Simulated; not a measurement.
## Relaxation: LaIO

Launch command:

```bash
dft run input.yaml --threads 1 --pin off --max-ram 2560MiB --backend cpu --events-out ev --progress --plain --runs-dir out
```

input.yaml:

```yaml
crystal:
  lattice:
    - [3.96541, 0.0, 0.0]
    - [0.0, 3.96541, 0.0]
    - [0.0, 0.0, 9.122529]
  atoms:
    - { symbol: La, position: [0.0, 0.5, 0.12] }
    - { symbol: La, position: [0.5, 0.0, 0.88] }
    - { symbol: O, position: [0.0, 0.0, 0.0] }
    - { symbol: O, position: [0.5, 0.5, 0.0] }
    - { symbol: I, position: [0.0, 0.5, 0.675] }
    - { symbol: I, position: [0.5, 0.0, 0.325] }
  symmetry: { tolerance: 0.0003 }
kpoints:
  mp_grid: { grid: [5, 5, 2], shift: [0, 0, 0] }
magnetization:
  spin_polarized: false
scf:
  occupations: { method: fermi_dirac }
  mixing: { preconditioner: kerker }
hamiltonian:
  pseudopotentials: { kind: paw }
  xc: pbe
basis:
  ecutwfc: "40.4 Ry"
output:
  forces: true
  stress: true
  eigenvalues: true
relax:
  max_steps: 40
  cell: {}
```

Origin of the cell: a known structure type with other elements, at an estimated volume, so it need not be a known compound.

The smearing width isn't typed, so it takes its default of 0.1 eV.

Output (shortened):

```
Pseudopotentials: kind: paw
Pseudopotential: La, paw, valence charge 11, recommended cutoff 420 eV (normal), La.paw
Pseudopotential: O, paw, valence charge 6, recommended cutoff 420 eV (normal), O.paw
Pseudopotential: I, paw, valence charge 17, recommended cutoff 420 eV (normal), I.paw
Functional definition: PBE
  exchange = pbe_x(kappa = kappa, mu = beta*pi^2/3)
  correlation = pbe_c(beta = beta)
Crystal: 6 atoms, lattice volume = 143.447 Å³
Basis set: ecut = 549.670002 eV, 4227 PW (Γ), exchange–correlation on 64×64×144 points (8 copies of the dense FFT grid, shifted against one another)
Bands: 41, of which v1, the nominal top of the filled ones, is band 34 counted from 1 (33 counted from 0)
Symmetry: 16 space group operations
Space group: P4/nmm (ITA 129), of the structure as read, at distance tolerance 1.6e-3 Å
[… 7 lines left out …]
Initial density: superposition of atomic densities (neutral atoms: chi_scale 0, normalization atom), corrected by the library's trained network
Functional: x = pbe(κ = 0.804, μ = 0.219515), c = pbe(β = 0.066725)
SCF iter   1: F=—  HF=-28671.653015 eV  Δρ=2.02e-3  dr2=2.35e-3
SCF iter   2: F=—  HF=-28671.654161 eV  Δρ=1.19e-3  dr2=9.13e-4
SCF iter   3: F=—  HF=-28671.655113 eV  Δρ=4.47e-4  dr2=2.80e-4
SCF iter   4: F=—  HF=-28671.655193 eV  Δρ=1.49e-4  dr2=9.32e-5
SCF iter   5: F=—  HF=-28671.655265 eV  Δρ=1.06e-4  dr2=3.75e-5
SCF iter   6: F=—  HF=-28671.655262 eV  Δρ=3.86e-5  dr2=7.00e-6
SCF iter   7: F=—  HF=-28671.655261 eV  Δρ=1.03e-5  dr2=9.13e-7
SCF iter   8: F=—  HF=-28671.655261 eV  Δρ=8.10e-6  dr2=2.77e-7
SCF iter   9: F=-28671.655261 eV  HF=-28671.655261 eV  Δρ=3.27e-6  dr2=4.31e-8
relax step   1: F+E_penalty+E_count = -28671.655261 eV  Δ(F+E_penalty+E_count) = +0.000e0 eV  max|allowed force component| = 3.001e0 eV/Å  Δτ_max = 0.0000 Å  P = +14.835 GPa  Ω = 143.447 Å³ […]
relax step   2: F+E_penalty+E_count = -28672.528057 eV  Δ(F+E_penalty+E_count) = -8.728e-1 eV  max|allowed force component| = 1.581e0 eV/Å  Δτ_max = 0.1601 Å  P = -1.523 GPa  Ω = 162.375 Å³ […]
relax step   3: F+E_penalty+E_count = -28672.629158 eV  Δ(F+E_penalty+E_count) = -1.011e-1 eV  max|allowed force component| = 3.967e-1 eV/Å  Δτ_max = 0.1669 Å  P = -1.279 GPa  Ω = 171.450 Å³ […]
relax step   4: F+E_penalty+E_count = -28672.694998 eV  Δ(F+E_penalty+E_count) = -6.584e-2 eV  max|allowed force component| = 2.954e-2 eV/Å  Δτ_max = 0.0368 Å  P = -0.288 GPa  Ω = 167.786 Å³ […]
relax step   5: F+E_penalty+E_count = -28672.705767 eV  Δ(F+E_penalty+E_count) = -1.077e-2 eV  max|allowed force component| = 3.791e-2 eV/Å  Δτ_max = 0.0365 Å  P = +0.221 GPa  Ω = 168.259 Å³ […]
relax step   6: F+E_penalty+E_count = -28672.710760 eV  Δ(F+E_penalty+E_count) = -4.993e-3 eV  max|allowed force component| = 2.452e-2 eV/Å  Δτ_max = 0.0419 Å  P = +0.293 GPa  Ω = 170.764 Å³ […]
relax step   7: F+E_penalty+E_count = -28672.714259 eV  Δ(F+E_penalty+E_count) = -3.500e-3 eV  max|allowed force component| = 2.321e-2 eV/Å  Δτ_max = 0.0516 Å  P = +0.140 GPa  Ω = 174.629 Å³ […]
relax step   8: F+E_penalty+E_count = -28672.714875 eV  Δ(F+E_penalty+E_count) = -6.155e-4 eV  max|allowed force component| = 3.517e-3 eV/Å  Δτ_max = 0.0300 Å  P = +0.017 GPa  Ω = 176.784 Å³ […]
relax step   9: F+E_penalty+E_count = -28672.714901 eV  Δ(F+E_penalty+E_count) = -2.606e-5 eV  max|allowed force component| = 9.644e-3 eV/Å  Δτ_max = 0.0126 Å  P = +0.012 GPa  Ω = 177.670 Å³ […]
relax step  10: F+E_penalty+E_count = -28672.716628 eV  Δ(F+E_penalty+E_count) = -1.727e-3 eV  max|allowed force component| = 9.241e-3 eV/Å  Δτ_max = 0.0000 Å  P = +0.022 GPa  Ω = 177.670 Å³  stress off target by 3.89e-2 GPa […]
SCF 10 converged in 10 iterations: F = -28672.716628 eV  dr2 = 4.69e-12
basis re-selected at this cell: Δ(F+E_penalty+E_count) = -1.727e-3 eV, ΔP = +0.010 GPa vs the last step (what re-selecting the basis moved, of the pressure what is left beyond the Pulay corre […]
SCF converged after 10 iterations
Free energy (F): -28672.716628 eV
Harris-Foulkes:  -28672.716628 eV  (|F-HF|=7.28e-12)
Internal energy: -28672.716628 eV  (E = F + TS)
E sigma→0 (E₀):  -28672.716628 eV
Entropy (-TS):   -0.000000 eV (-0.000 meV/atom)
Fermi energy:    7.785887 eV
--- Per-component energies (eV) ---
  E_band       = -896.617676
  E_kinetic    = 1111.771119
  E_local      = -6798.494556  (includes V_loc(G=0)·N_el)
  E_nonlocal   = 107.967666
  E_hartree    = 3229.859567
  E_xc         = -683.823025
  E_vxc        = -742.428236  (∫ρ·V_xc dr)
  E_paw        = -20783.741232  (= ΣΔE_a)
  E_vpaw       = -1035.153886  (= ΣTr[D̂ρ^β])
  E_aug_tail   = 0.001137  (compensation charges beyond the density's cutoff)
  E_ewald      = -4856.257304
  E_smearing   = -0.000000  (= −TS)
  Σ components = -28672.716628   (vs F -28672.716628, Δ=0.00e0)
--- Forces (eV/Å), atoms counted from 1 ---
  atom   1  La     0.000000     0.000000     0.009241
  atom   2  La     0.000000     0.000000    -0.009241
  atom   3  O      0.000000     0.000000    -0.000000
  atom   4  O      0.000000     0.000000     0.000000
  atom   5  I      0.000000     0.000000     0.001503
  atom   6  I      0.000000     0.000000    -0.001503
  max |Σ_I F_I| component: 0.00e0 eV/Å
--- Stress (GPa, compression-positive) ---
        0.013284       0.000000       0.000000
        0.000000       0.013284       0.000000
        0.000000       0.000000       0.038878
  P = ⅓ Tr σ = 0.0218 GPa (0.218 kbar)
--- Relaxed structure (9 steps of the walk, 9 accepted, 1 SCFs on fresh bases) ---
  F+E_penalty+E_count = -28672.716628 eV   max|allowed force component| = 9.241e-3 eV/Å   (the final SCF, on the basis selected at the relaxed cell)
  cell:  # Å, volume = 177.6698 Å³
    - [4.166774, 0.0, 0.0]
    - [0.0, 4.166774, 0.0]
    - [0.0, 0.0, 10.233256]
  atoms:
    - { symbol: La, position: [0.0, 0.5, 0.116299] }
    - { symbol: La, position: [0.5, 0.0, 0.883701] }
    - { symbol: O, position: [0.0, 0.0, 0.0] }
    - { symbol: O, position: [0.5, 0.5, 0.0] }
    - { symbol: I, position: [0.0, 0.5, 0.696215] }
    - { symbol: I, position: [0.5, 0.0, 0.303785] }
```

Caveats: no spin-orbit coupling, though heavy elements are present; the relaxation held the start's symmetry, so the end may be a saddle point.

The run took 110 s on 1 thread of Arm Neoverse V1 (shared host), peak memory 0.52 GiB, from the program's own first density.
